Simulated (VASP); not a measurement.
# ScAl4 (Pm-3m) in VASP: further runs, part 2 of 2

VASP 6.6.1.

**3. Relaxation of cell and atoms, PBE (random cell by space group and Wyckoff sites (Pm-3m, No. 221))**

Contents of INCAR:

```
PREC = Accurate ; ENCUT = 600
EDIFF = 1E-6 ; ISMEAR = 0
SIGMA = 0.1 ; LREAL = F
LASPH = T ; NELM = 100
ALGO = Fast ; ISIF = 3
LWAVE = F ; LCHARG = F
GGA = PE ; IBRION = 2
NSW = 100 ; EDIFFG = -0.01
```

Contents of KPOINTS:

```
regular mesh
0
Gamma
  8 8 8
```

Contents of POSCAR:

```
ScAl4
1.0
    5.2668370842      0.0000000000      0.0000000000
    0.0000000000      5.2668370842      0.0000000000
    0.0000000000      0.0000000000      5.2668370842
Sc Al
1 4
Direct
    0.5000000000      0.5000000000      0.5000000000
    0.0000000000      0.0000000000      0.0000000000
    0.0000000000      0.5000000000      0.5000000000
    0.5000000000      0.0000000000      0.5000000000
    0.5000000000      0.5000000000      0.0000000000
```

Potentials or basis: VASP PAW PBE potentials, release 64 (Sc_sv, Al).

Started as:

```console
$ cat potpaw_PBE.64/Sc_sv/POTCAR potpaw_PBE.64/Al/POTCAR > POTCAR
$ mpirun -np 1 vasp_std > vasp.out
```

OUTCAR:

```text
PREC = Accurate
   ENCUT = 600
   EDIFF = 1E-6
   ISMEAR = 0
   LREAL = F
   LASPH = T
   NELM = 100
   ISIF = 3
   GGA = PE
   IBRION = 2
   NSW = 100
   EDIFFG = -0.01

 ion  position               nearest neighbor table
   1  0.500  0.500  0.500-   3 2.63   4 2.63   5 2.63   5 2.63   4 2.63   3 2.63
   2  0.000  0.000  0.000-
   3  0.000  0.500  0.500-   1 2.63   1 2.63
   4  0.500  0.000  0.500-   1 2.63   1 2.63
   5  0.500  0.500  0.000-   1 2.63   1 2.63

  LATTYP: Found a simple cubic cell.
 ALAT       =     5.2668370842

  Lattice vectors:

 A1 = (   5.2668370842,   0.0000000000,   0.0000000000)
 A2 = (   0.0000000000,   5.2668370842,   0.0000000000)
 A3 = (   0.0000000000,   0.0000000000,   5.2668370842)

Analysis of symmetry for initial positions (statically):
[... 284 lines left out ...]
      5      -4.3081      2.00000
      6      -0.6309      2.00000
      7      -0.6309      2.00000
      8       0.1884      2.00000
      9       1.3489      2.00000
     10       1.3489      2.00000
     11       1.3489      2.00000
     12       3.7986      0.00000
     13       3.7986      0.00000
     14       3.7986      0.00000
[... 401 lines left out ...]
      2     -24.9645      2.00000
      3     -24.9640      2.00000
      4     -24.9617      2.00000
      5      -2.4431      2.00000
      6      -2.0710      2.00000
      7      -1.2777      2.00000
      8      -0.9867      2.00000
      9       1.3556      2.00000
     10       1.7279      2.00000
     11       2.2266      2.00000
     12       2.5368      1.41386
     13       2.7165      0.04579
     14       3.1467      0.00000
     15       4.0177      0.00000

 [... further k-points ...]

------------------------ aborting loop because EDIFF is reached ----------------------------------------

  FORCE on cell =-STRESS in cart. coord.  units (eV):
  Direction    XX          YY          ZZ          XY          YZ          ZX
  --------------------------------------------------------------------------------------
  -------------------------------------------------------------------------------------
  Total       -0.0362640     -0.0362640     -0.0362640      0.0000000      0.0000000     -0.0000000
  in kB       -0.3926594     -0.3926594     -0.3926594      0.0000000      0.0000000     -0.0000000
  external PRESSURE =      -0.3926594 kB  Pullay stress =       0.0000000 kB
[... 20 lines left out ...]
  FREE ENERGIE OF THE ION-ELECTRON SYSTEM (eV)
  ---------------------------------------------------
  free  energy   TOTEN  =       -16.0100762439 eV

  energy  without entropy=      -15.9772830595  energy(sigma->0) =      -15.99367965

 reached required accuracy - stopping structural energy minimisation
```

Wall time 3.4 min (1 thread of Intel Xeon Platinum 8488C (Sapphire Rapids), shared host); peak memory 0.33 GiB.

Results:

| Property | Result |
| --- | --- |
| Free energy | -16.0101 eV |
| Relaxed volume | 29.59 Å³/atom |
| Relaxed cell | a = 5.289 Å, b = 5.289 Å, c = 5.289 Å, α = 90.00°, β = 90.00°, γ = 90.00° |
| Space group after relaxing (to 0.05 Å) | Pm-3m (No. 221) |
| Energy gained by relaxing | 0.3 meV/atom |
| Ionic steps | 3 |
| Pressure after relaxing | 0.0 GPa |
| Band gap on the k mesh | none (metal or under the smearing width) |

The path:
```
step  energy change (eV)  largest force (eV/Å)  pressure (GPa)  volume (Å³)
   1              0.0000                0.0000            0.28       146.10
   2             -0.0012                0.0000            0.08       147.19
   3             -0.0013                0.0000           -0.04       147.97
```

Final structure:
```
CELL_PARAMETERS angstrom
5.28920 0.00000 0.00000
0.00000 5.28920 0.00000
0.00000 0.00000 5.28920
ATOMIC_POSITIONS crystal
Sc 0.50000 0.50000 0.50000
Al 0.00000 0.00000 0.00000
Al 0.00000 0.50000 0.50000
Al 0.50000 0.00000 0.50000
Al 0.50000 0.50000 0.00000
```

Levels at points of the mesh, in eV from the Fermi level:
| k point | band 10 | band 11 | band 12 | band 13 | band 14 | band 15 |
| --- | --- | --- | --- | --- | --- | --- |
| (0.00, 0.00, 0.00) | -1.23 | -1.23 | 1.22 | 1.22 | 1.22 | 2.81 |
| (0.50, 0.00, 0.00) | -0.49 | -0.37 | -0.19 | -0.19 | 1.31 | 1.32 |
| (0.50, 0.50, 0.00) | 0.05 | 0.05 | 0.06 | 0.14 | 0.76 | 0.96 |
| (0.50, 0.50, 0.50) | -2.12 | -2.12 | -2.12 | 0.18 | 0.18 | 2.64 |

**4. Single point, PBE (random cell by space group and Wyckoff sites (Pm-3m, No. 221))**

Contents of INCAR:

```
SYSTEM = ScAl4
PREC = Accurate
ENCUT = 520
EDIFF = 1E-6
ISMEAR = 0
SIGMA = 0.1
LREAL = .False.
LASPH = .True.
NELM = 80
ALGO = Normal
ISIF = 2
LWAVE = .False.
LCHARG = .False.
GGA = PE
NBANDS = 20
```

Contents of KPOINTS:

```
regular mesh
0
Gamma
  4 4 4
  0 0 0
```

POSCAR: that of step 3 with these lines changed.

```diff
@@ -2,5 +2,5 @@
 1.0
-    5.2668370842      0.0000000000      0.0000000000
-    0.0000000000      5.2668370842      0.0000000000
-    0.0000000000      0.0000000000      5.2668370842
+    4.2591538600      0.0000000000      0.0000000000
+    0.0000000000      4.2591538600      0.0000000000
+    0.0000000000      0.0000000000      4.2591538600
 Sc Al
```

Started as:

```console
$ cat potpaw_PBE.64/Sc_sv/POTCAR potpaw_PBE.64/Al/POTCAR > POTCAR
$ mpirun -np 1 vasp_std > vasp.out
```

It took 12 s on 1 thread of Intel Xeon Platinum 8488C (Sapphire Rapids), shared host; peak memory 0.17 GiB.

The run converged. Its results:

- Free energy: -10.4575 eV
- Pressure: 41.5 GPa
- Band gap on the k mesh: none (metal or under the smearing width)

Levels at points of the mesh, in eV from the Fermi level:
```csv
k point,band 8,band 9,band 10,band 11,band 12,band 13,band 14,band 15,band 16,band 17
"(0.00, 0.00, 0.00)",-2.27,-2.27,-2.27,-0.40,0.18,0.18,0.18,3.29,3.29,4.40
"(0.50, 0.00, 0.00)",-2.29,-2.29,-0.28,-0.06,-0.06,0.19,0.46,0.59,2.77,3.52
"(0.50, 0.50, 0.00)",-5.60,-1.42,-1.42,-0.53,0.18,0.64,0.97,2.40,2.40,2.58
"(0.50, 0.50, 0.50)",-4.42,-3.63,-3.63,-3.63,-2.18,0.29,0.29,3.62,3.62,3.62
```

Caveat: the k mesh is coarse (spacing up to 0.37 Å⁻¹), so the values aren't converged; the pressure on the cell as given is tens of GPa.

**5. Overview**

| task | cell | k mesh | cutoff (eV) | mesh quality | gap on the mesh (eV) | pressure (GPa) |
| --- | --- | --- | --- | --- | --- | --- |
| single point | random cell by space group and Wyckoff sites (Pm-3m, No. 221) | 8 × 8 × 8 | 520 | not flagged | none | 0.0 |
| relaxation of cell and atoms | relaxed from: random cell by space group and Wyckoff sites (Pm-3m, No. 221) | 8 × 8 × 8 | 600 | not flagged | none | 0.0 |
| single point | random cell by space group and Wyckoff sites (Pm-3m, No. 221) | 4 × 4 × 4 | 520 | coarse | none | 41.5 |

Alike in all rows: level PBE; potentials or basis VASP PAW PBE potentials, release 64 (Sc_sv, Al); no spin polarisation; smearing gaussian 0.1 eV.

Caveats: some runs use coarse meshes; the pressure on the cell as given is tens of GPa (some runs).

Total energies depend on the potentials used, so only differences within one code and one set of settings carry meaning.
